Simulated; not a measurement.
A 12-atom cell of TiO2 built on monoclinic HfO2 (relaxed group P2_1/c): a single-point calculation in a plane-wave code (HSE06). The cell was relaxed beforehand with r2SCAN.

```yaml
crystal:
  lattice:
    - [4.8034638742, 0.0, -0.018477579]
    - [0.0, 4.8665845341, 0.0]
    - [-0.8448343849, 0.0, 4.9689819188]
  atoms:
    - { symbol: Ti, position: [0.2770109266, 0.4454957368, 0.7145491956] }
    - { symbol: Ti, position: [0.7229890734, 0.9454957368, 0.7854508044] }
    - { symbol: Ti, position: [0.7229890734, 0.5545042632, 0.2854508044] }
    - { symbol: Ti, position: [0.2770109266, 0.0545042632, 0.2145491956] }
    - { symbol: O, position: [0.4463089557, 0.7419958939, 0.9634471535] }
    - { symbol: O, position: [0.5536910443, 0.2419958939, 0.5365528465] }
    - { symbol: O, position: [0.5536910443, 0.2580041061, 0.0365528465] }
    - { symbol: O, position: [0.4463089557, 0.7580041061, 0.4634471535] }
    - { symbol: O, position: [0.0635758105, 0.3224640599, 0.3521157703] }
    - { symbol: O, position: [0.9364241895, 0.8224640599, 0.1478842297] }
    - { symbol: O, position: [0.9364241895, 0.6775359401, 0.6478842297] }
    - { symbol: O, position: [0.0635758105, 0.1775359401, 0.8521157703] }
kpoints:
  mp_grid: { grid: [4, 4, 4] }
  band_path:
    path:
      - [0.0, 0.0, 0.0]
      - [0.0, 0.5, 0.0]
      - [0.0, 0.5, 0.5]
      - [0.0, 0.0, 0.5]
      - [-0.5, 0.0, 0.5]
      - [-0.5, 0.5, 0.5]
      - [-0.5, 0.5, 0.0]
      - [-0.5, 0.0, 0.0]
    npoints: 1
hamiltonian:
  xc: hse06
scf:
  occupations: { method: fixed }
  n_extra_bands: 7
output:
  forces: true
  stress: true
  eigenvalues: true
```

The output follows, shortened, with numbered blanks.
```
Functional definition: HSE06
  parameter a = 0.25
  parameter omega = 0.11/bohr
  exchange = pbe_x - a*pbe_x_sr(omega) + a*exact_x_sr(omega)
  correlation = pbe_c
Crystal: 12 atoms, lattice volume = 116.081 Å³
Basis set: ecut = 420 eV, 2279 PW (Γ)
Bands: 55, of which v1, the nominal top of the filled ones, is band 48 counted from 1 (47 counted from 0)
Symmetry: 4 space group operations
Space group: P21/c (ITA 14)
k-points: 30 of 64
[warm-up without exact exchange]
SCF 1 stopped early in 5 iterations: F = -14554.197331 eV  dr2 = 3.96e-5
[exact exchange on]
Exchange kernel: α = 0.2500, screened, ω = 0.2079 Å⁻¹, Wigner–Seitz truncation, v(0) = 1044.9168 eV·Å³, q-mesh 4×4×4
SCF 2 stopped early in 7 iterations: F = -14551.150719 eV  dr2 = 4.33e-5
hybrid outer 1: dexx = +1.365e-1 eV, tail = 4.43e-4 eV
SCF 3 converged in 8 iterations: F = -14551.149493 eV  dr2 = 2.29e-9
hybrid outer 2: dexx = +3.028e-5 eV, tail = 1.94e-7 eV, Δε = 6.66e-3 eV, ΔF = 3.01e-2 eV/Å
SCF 4 converged in 3 iterations: F = -14551.149495 eV  dr2 = 1.91e-9
hybrid outer 3: dexx = +3.406e-8 eV, tail = 5.10e-9 eV, Δε = 2.18e-4 eV, ΔF = 1.15e-4 eV/Å
Free energy (F): -14551.149495 eV
[1]
--- Forces (eV/Å), atoms counted from 1 ---
[2]
--- Stress (GPa, compression-positive) ---
       -3.366390       0.000000      -0.278479
        0.000000      -3.271391       0.000000
       -0.278479       0.000000      -3.449188
  P = ⅓ Tr σ = -3.3623 GPa (-33.623 kbar)
--- Band table (eV; the first three rows and the last of 30) ---
[3]
```

The rows of the band table are 0: (0, 0, 0) = Γ, 1: (0, 0, 1/4), 2: (0, 0, -1/2) = B, 29: (-1/2, -1/2, -1/2) = E.

Problem. What stood in the gaps? They hold the forces, the Fermi energy and the band table.

Solution.
```
[1]
Fermi energy:    9.380164 eV
[2]
  atom   1  Ti    -0.15344    -0.07628    -0.07194
  atom   2  Ti      0.15344    -0.07628      0.07194
  atom   3  Ti      0.15344      0.07628      0.07194
  atom   4  Ti    -0.15344      0.07628    -0.07194
  atom   5  O       0.15224    -0.03459    -0.02912
  atom   6  O     -0.15224    -0.03459      0.02912
  atom   7  O     -0.15224      0.03459      0.02912
  atom   8  O       0.15224      0.03459    -0.02912
  atom   9  O       0.11370    -0.02111      0.06496
  atom  10  O     -0.11370    -0.02111    -0.06496
  atom  11  O     -0.11370      0.02111    -0.06496
  atom  12  O       0.11370      0.02111      0.06496
[3]
  k-point 0: bands = […, 7.9921, 8.2199, 8.6358, 8.7722, 9.3195, 9.3802, 13.4044, 13.4558, 13.9590, 14.0513, …]
  k-point 1: bands = […, 7.7777, 8.1218, 8.2782, 8.6939, 8.9757, 9.2041, 13.4317, 13.6046, 13.8300, 13.9836, …]
  k-point 2: bands = […, 7.9169, 7.9169, 8.2070, 8.2070, 8.9211, 8.9211, 13.6325, 13.6325, 13.8072, 13.8072, …]
  k-point 29: bands = […, 7.8355, 7.8355, 8.0755, 8.0755, 8.3620, 8.3620, 13.5172, 13.5172, 13.8936, 13.8936, …]
```
The trailing digits, and the zero of the energies, depend on the potentials and thresholds.

HSE06 gives an indirect gap of 3.84 eV, from Γ to Y₂; the least direct gap is 3.96 eV at Y₂. With the atoms held, the mean pressure is -3.4 GPa (compression positive). (The program warns that its thresholds are loose for a hybrid's stress.) The largest force is 0.19 eV/Å.

Problem. What wall time did it need on 1 × NVIDIA H100 80GB HBM3 with 2 threads of AMD EPYC 7R13 Processor (Zen 3), with other jobs on the host, load about 2.9 per core, and how much host memory at the peak?

Solution. About 2.5 min, with a peak of 3.1 GiB.

All values are calculated for a non-magnetic cell, which may be hypothetical.

The meshes of the hybrids are coarse, so their gaps aren't converged to the digits shown.
